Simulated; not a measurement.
**Structure search for Y₂Lu₃F**

These are results of an electronic-structure code, DFT PBE, scalar-relativistic, plane waves, PAW, not measurements. Settings: cutoff 420 eV, Γ-centred meshes spaced at most about 0.3 Å⁻¹, and about 0.25 Å⁻¹ or finer for metals (2π included), Gaussian smearing. No spin polarisation.

Formation energies are uncorrected and refer to the elements' standard structures at the same level (F₂ as a molecule).

All energies are static (0 K, no zero-point motion). Only the structures computed here compete, so a lower one can exist.

Invented guesses were relaxed alike, and ends that match in structure were merged. ΔE counts from the first row. Coordination counts Lu or Y atoms around F (for each partner element, those within 1.25 times its shortest distance or 1.15 times the sum of covalent radii, where it is the nearest in units of that sum or under 1.3; the shortest distance is added where it exceeds 1.18 times the sum of covalent radii). The ends were matched against large subsets of the Crystallography Open Database and the Materials Project, so a missing match doesn't prove that a structure is unreported.

```tsv
#	reached from	type and space group	atoms	Å³/atom	coordination	ΔE (meV/atom)	gap on mesh (eV)	in databases
1	random cell	P4mm (No. 99)	6	28.4	F 1	0	0.00	no match
2	Eu2Ge3Au type (P-6m2)	P-6m2 (No. 187)	6	27.9	F 5 from 3.1 Å	158	0.00	no match
3	LaGa2Rh3 type (P6/mmm)	P6/mmm (No. 191)	6	34.0	F 6 from 3.6 Å	748	0.00	no match
```

The lowest: Space group P4mm (No. 99), tetragonal, a = 4.505 Å, c = 8.388 Å. Y on its first site has 1 Lu at 3.16 Å, 4 F at 3.19 Å, 4 Lu at 3.71 Å and 4 Y at 3.91 Å; Y on its second site has 1 F at 2.17 Å, 4 Lu at 3.31 Å, 4 Lu at 3.90 Å and 4 Y at 3.91 Å; Lu on a site of symmetry 4mm is surrounded by 5 Y at 3.16–3.31 Å and 4 Lu at 3.20 Å; Lu on a site of symmetry 2mm has 6 Lu at 3.19–3.20 Å, 4 Y at 3.71–3.90 Å and 2 F at 3.78 Å; F is surrounded by 1 Y at 2.17 Å and 4 Y at 3.19 Å. Its energy over the elements is −0.34 eV/atom. Whether it is stable depends on the other phases of the system, which aren't compared here. An observed structure of this formula, if there is one, may be missing.

```cif
data_structure
_symmetry_space_group_name_H-M 'P 1'
_symmetry_Int_Tables_number 1
_cell_length_a 4.5051
_cell_length_b 4.5051
_cell_length_c 8.3885
_cell_angle_alpha 90.000
_cell_angle_beta 90.000
_cell_angle_gamma 90.000
_cell_volume 170.25
loop_
_atom_site_label
_atom_site_type_symbol
_atom_site_fract_x
_atom_site_fract_y
_atom_site_fract_z
_atom_site_occupancy
Y1 Y 0.00000 0.00000 0.91972 1
Y2 Y 0.50000 0.50000 0.65034 1
Lu1 Lu 0.00000 0.00000 0.54257 1
Lu2 Lu 0.50000 0.00000 0.27091 1
Lu3 Lu 0.00000 0.50000 0.27091 1
F1 F 0.50000 0.50000 0.90904 1
```

The second: Space group P-6m2 (No. 187), hexagonal, a = 5.400 Å, c = 6.637 Å. Y has 1 Y at 3.12 Å, 9 Lu at 3.49–3.58 Å, 1 Y at 3.52 Å and 3 F at 3.58 Å; Lu on its first site is surrounded by 3 Lu at 3.12 Å, 2 F at 3.32 Å and 6 Y at 3.49 Å; Lu on its second site has 3 F at 3.12 Å, 2 Lu at 3.32 Å and 6 Y at 3.58 Å; F is surrounded by 3 Lu at 3.12 Å, 2 Lu at 3.32 Å and 6 Y at 3.58 Å; 1 more site not described. Counting Lu or Y atoms around F, the first has F 1 and the second has F 5 from 3.1 Å. Cells relaxed within their symmetry can be saddle points.

```cif
data_structure
_symmetry_space_group_name_H-M 'P 1'
_symmetry_Int_Tables_number 1
_cell_length_a 5.3995
_cell_length_b 5.3995
_cell_length_c 6.6374
_cell_angle_alpha 90.000
_cell_angle_beta 90.000
_cell_angle_gamma 120.000
_cell_volume 167.59
loop_
_atom_site_label
_atom_site_type_symbol
_atom_site_fract_x
_atom_site_fract_y
_atom_site_fract_z
_atom_site_occupancy
Y1 Y 0.66667 0.33333 0.26480 1
Y2 Y 0.66667 0.33333 0.73520 1
Lu1 Lu 0.00000 0.00000 0.50000 1
Lu2 Lu 0.33333 0.66667 0.00000 1
Lu3 Lu 0.33333 0.66667 0.50000 1
F1 F 0.00000 0.00000 0.00000 1
```

Some types were kept out of the candidates beforehand, so the set may lack a known form.
